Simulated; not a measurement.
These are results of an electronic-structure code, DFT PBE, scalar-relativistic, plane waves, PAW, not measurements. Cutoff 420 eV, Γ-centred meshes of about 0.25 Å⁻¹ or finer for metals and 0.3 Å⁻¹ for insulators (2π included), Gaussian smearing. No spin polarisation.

All energies are static (0 K, no zero-point motion).

Two relaxed structures of Zn3CdS4:

A. Space group I-42m (No. 121), tetragonal, a = 5.568 Å, c = 11.099 Å. Around Zn on a site of symmetry -4 lie 4 S at 2.37 Å; around Zn on a site of symmetry -42m lie 4 S at 2.36 Å; Cd is surrounded by 4 S at 2.54 Å; S has 3 Zn at 2.36–2.37 Å and 1 Cd at 2.54 Å.

B. Space group P-4m2 (No. 115), tetragonal, a = 3.917 Å, c = 11.216 Å. Around Zn on a site of symmetry 2mm lie 4 S at 2.36–2.37 Å; Zn on a site of symmetry -4m2 is surrounded by 4 S at 2.37 Å; Cd is surrounded by 4 S at 2.54 Å; S on its first site is surrounded by 2 Zn at 2.36 Å and 2 Cd at 2.54 Å; S on its second site is surrounded by 4 Zn at 2.37 Å.

Question: Which is lower in energy, and by how much?

Answer: They are level within the accuracy (3 meV/atom apart, with A the lower in these runs). A has Zn and Cd ordered on zinc blende sites, space group I-42m (No. 121), 21.5 Å³/atom and a gap of 1.68 eV on its mesh; B has Zn and Cd ordered on zinc blende sites, space group P-4m2 (No. 115), 21.5 Å³/atom and a gap of 1.63 eV. Both come from trial cells of a structure search.

Kohn–Sham gaps at this level usually fall short of measured ones. With atoms moved at random, A and B came back.

Cost: of two of the runs behind this (PBE cell relaxation; inputs of 8 atoms), the shorter took 2.1 min of wall time and the longer 2.2 min, on one thread of Intel Xeon Platinum 8259CL (Skylake/Cascade Lake). Launch command: `dft run input.yaml --threads 1 --pin off --max-ram 2560MiB --backend cpu --events-out ev --progress --plain --runs-dir out`. The hosts were shared, and the program was a development build.
